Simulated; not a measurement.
The calculation used an electronic-structure code, DFT PBE, scalar-relativistic, plane waves, PAW. Settings: cutoff 420 eV, Γ-centred meshes spaced at most about 0.3 Å⁻¹, and about 0.25 Å⁻¹ or finer for metals (2π included), Gaussian smearing. No spin polarisation.

Temperature and zero-point effects are left out.

Two relaxed structures of TeO5:

A.

```xyz
6
Lattice="2.8655 1.6544 2.3977 -2.8655 1.6544 2.3977 0.0000 -3.3088 2.3977" Properties=species:S:1:pos:R:3 pbc="T T T"
Te    0.0000    0.0000    0.0000
O     0.0000    0.0000    3.0046
O     0.0000    0.0000    4.1884
O     1.4328    0.8272    1.1988
O    -1.4328    0.8272    1.1988
O     0.0000   -1.6544    1.1988
```

B.

```xyz
12
Lattice="5.1979 0.0000 0.0000 -2.5989 4.5015 0.0000 0.0000 0.0000 10.2066" Properties=species:S:1:pos:R:3 pbc="T T T"
Te    2.5989    1.5005    0.0000
Te    0.0000    3.0010    0.0000
O     2.5989    1.5005    4.4956
O     2.5989    1.5005    5.7110
O     0.0000    3.0010    5.7110
O     0.0000    3.0010    4.4956
O     1.6150    2.7972    1.1098
O    -1.6150    2.7972    9.0968
O     1.9679    0.0000    1.1098
O     0.9839    1.7042    9.0968
O    -0.9839    1.7042    1.1098
O     3.2300    0.0000    9.0968
```

**Question.** Which form is favoured at zero pressure, and by what margin per atom?

**Answer.** B is lower, by 0.33 eV/atom. A has space group R-3m (No. 166), 11.4 Å³/atom and no gap on its mesh; B has space group P-31m (No. 162), 19.9 Å³/atom and no gap. Counting O atoms around Te (those within 1.25 times the shortest such distance or 1.15 times the sum of covalent radii, 1.27 where that leaves under three), A and B both have Te 6. A holds O–O pairs (shortest 1.18 Å, as in O₂); B holds Te–Te nets (shortest 3.00 Å) and O–O pairs (shortest 1.22 Å, as in O₂). Both come from invented guesses.

Weakly bound directions are ill-defined at this level, which has no dispersion term (P-31m), and this can change margins and order among such cells. These runs have no spin–orbit coupling, which can matter for Te. Cells relaxed within their symmetry can be saddle points.
